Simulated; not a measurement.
These are results of DFT PBE, scalar-relativistic, plane waves, PAW, not measurements. The screen uses 420 eV, coarse Γ-centred meshes (up to 0.6 Å⁻¹ on the start cell), Gaussian smearing of 0.15 eV, tolerances of 0.08 eV/Å and 0.8 GPa and 16 steps at most, with the symmetry of each start kept. No spin polarisation. Energies are free energies per atom, good to about 0.1 eV/atom between metallic cells, end volumes are rough, and groups of ends are read at 0.1 Å.

Two trial cells of Sc₂GaBiO₂, not yet relaxed:

A.

```cif
data_structure
_symmetry_space_group_name_H-M 'P-6m2'
_symmetry_Int_Tables_number 187
_cell_length_a 3.8509
_cell_length_b 3.8509
_cell_length_c 9.8103
_cell_angle_alpha 90.000
_cell_angle_beta 90.000
_cell_angle_gamma 120.000
_cell_volume 125.99
loop_
_atom_site_label
_atom_site_type_symbol
_atom_site_symmetry_multiplicity
_atom_site_Wyckoff_symbol
_atom_site_fract_x
_atom_site_fract_y
_atom_site_fract_z
_atom_site_occupancy
Sc1 Sc 2 g 0.00000 0.00000 0.65725 1
Ga1 Ga 1 e 0.66667 0.33333 0.00000 1
Bi1 Bi 1 d 0.33333 0.66667 0.50000 1
O1 O 2 h 0.33333 0.66667 0.75995 1
```

B.

```cif
data_structure
_symmetry_space_group_name_H-M 'P4/mmm'
_symmetry_Int_Tables_number 123
_cell_length_a 3.8871
_cell_length_b 3.8871
_cell_length_c 6.6776
_cell_angle_alpha 90.000
_cell_angle_beta 90.000
_cell_angle_gamma 90.000
_cell_volume 100.90
loop_
_atom_site_label
_atom_site_type_symbol
_atom_site_symmetry_multiplicity
_atom_site_Wyckoff_symbol
_atom_site_fract_x
_atom_site_fract_y
_atom_site_fract_z
_atom_site_occupancy
Sc1 Sc 2 h 0.50000 0.50000 0.73960 1
Ga1 Ga 1 b 0.00000 0.00000 0.50000 1
Bi1 Bi 1 a 0.00000 0.00000 0.00000 1
O1 O 2 e 0.00000 0.50000 0.50000 1
```

Question: Which is lower as given, and which after relaxing?

Answer: As given, B is lower by 0.59 eV/atom. Relaxed, A is lower by 0.41 eV/atom, so the order turns round. A goes from P-6m2 at 21.0 Å³/atom to P-6m2 at 19.5 Å³/atom and gains 1.04 eV/atom. B goes from P4/mmm at 16.8 Å³/atom to P4/mmm at 16.2 Å³/atom and gains 0.04 eV/atom. The closest pair in A goes from Sc–O at 2.44 Å to Sc–O at 2.06 Å. The closest pair in B goes from Ga–O at 1.94 Å to Ga–O at 2.00 Å. At the end: counting O atoms around Bi, Ga and Sc (those within 1.25 times the shortest such distance or 1.15 times the sum of covalent radii; the shortest distance is added where it is long for a bond), A has Sc 3, Ga 6 from 3.3 Å, Bi 2 from 3.3 Å and B has Sc 4, Ga 4, Bi 8 from 3.6 Å. The lowest end among all the guesses of this search lies 0.24 eV/atom under the better of the two.

No dispersion correction is applied, so the spacing and binding between layers, chains or molecules are poorly described (P-6m2), and this can change margins and order among such cells. Spin–orbit coupling, which can matter for Bi, is left out.

Of two of the runs behind this (PBE cell relaxation; inputs of 6 atoms), the shorter needed 43 s of wall time and the longer 2.9 min, on one thread of Intel Xeon at 2.5 GHz (Skylake/Cascade Lake). Launch command: `dft run input.yaml --threads 1 --pin off --max-ram 2560MiB --backend cpu --events-out ev --progress --plain --runs-dir out`. The hosts were shared, and the program was a development build.
